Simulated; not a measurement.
SrAlF5 — Sr-87 NMR of the central transition

Cell: a diffraction structure from the COD, ions relaxed with PBE at fixed cell.

Space group P2_1/c (No. 14); a = 8.9574, b = 7.4614, c = 13.4630 Å, β = 127.42°.

| site | Wyckoff | site symmetry | x | y | z |
| --- | --- | --- | --- | --- | --- |
| Sr1 | 4e | 1 | 0.7633 | 0.7785 | 0.0398 |
| Sr5 | 4e | 1 | 0.3236 | 0.7199 | 0.1399 |
| Al9 | 4e | 1 | 0.8043 | 0.6984 | 0.3136 |
| Al13 | 4e | 1 | 0.2052 | 0.7927 | 0.3364 |
| F17 | 4e | 1 | 0.9584 | 0.8118 | 0.2868 |
| F21 | 4e | 1 | 0.6164 | 0.7358 | 0.1507 |
| F25 | 4e | 1 | 0.1015 | 0.6624 | 0.1969 |
| F29 | 4e | 1 | 0.2619 | 0.6080 | 0.4400 |
| F33 | 4e | 1 | 0.4269 | 0.7835 | 0.3635 |
| F37 | 4e | 1 | 0.0096 | 0.3185 | 0.5227 |
| F41 | 4e | 1 | 0.7242 | 0.8925 | 0.3511 |
| F45 | 4e | 1 | 0.2736 | 0.9478 | 0.4588 |
| F49 | 4e | 1 | 0.1323 | 0.9888 | 0.2254 |
| F53 | 4e | 1 | 0.3506 | 0.4371 | 0.6687 |

One atom of each set is listed.

Computed with an electronic-structure code: DFT, r2SCAN, plane waves and PAW, scalar-relativistic, 500 eV cutoff, Γ-centred 3×3×2 k-points, Fermi–Dirac smearing 0.02 eV.

Sr-87 has I = 9/2 and Q = 305.0 mb (Pyykkö 2018); at 7.05 T its Larmor frequency is ν₀ = 13.1 MHz. Only the quadrupole interaction is simulated: positions count from each site's isotropic chemical shift, and shift anisotropy, dipolar and J coupling are left out.

Simulated pattern of one Sr site (static powder, Gaussian broadening 9 kHz):

(offset (kHz), height): (-176.1, 0), (-164.3, 11), (-152.5, 31), (-140.8, 33), (-129.0, 35), (-117.2, 37), (-105.4, 39), (-93.6, 41), (-81.8, 44), (-70.0, 48), (-58.2, 53), (-46.4, 59), (-34.6, 69), (-22.8, 91), (-11.0, 94), (0.7, 88), (12.5, 100), (24.3, 70), (36.1, 39), (47.9, 33), (59.7, 30), (71.5, 28), (83.3, 10), (95.1, 0)

**Question.** Which |C_Q| and η does the pattern imply?

**Answer.** The pattern spans 244 kHz before broadening and its centre of gravity is at -32.8 kHz, which fixes P_Q; the places of the horns and steps fix η. That gives P_Q = 17.6 MHz, |C_Q| = 15.9 MHz and η = 0.81, the values that the calculation gives site Sr5 (9 F at 2.50–2.72 Å). The other sites have |C_Q| = 8.36 MHz. The sign of C_Q can't be read from the pattern.

The largest force is 0.3 eV/Å, so the atoms aren't at the calculated equilibrium and relaxing them would move these values. Without spin–orbit coupling (the program notes it for Sr) the gradients can shift by some per cent, and by up to a factor of two, as the program warns.

The run behind this (56 atoms in its input) took 85 s (wall time) on 4 threads of Arm Neoverse V2. The command was `dft run input.yaml --threads 4 --pin off --max-ram 8192MiB --backend cpu --events-out ev --progress --plain --runs-dir out`. The host was shared with other jobs. The program was a development build.
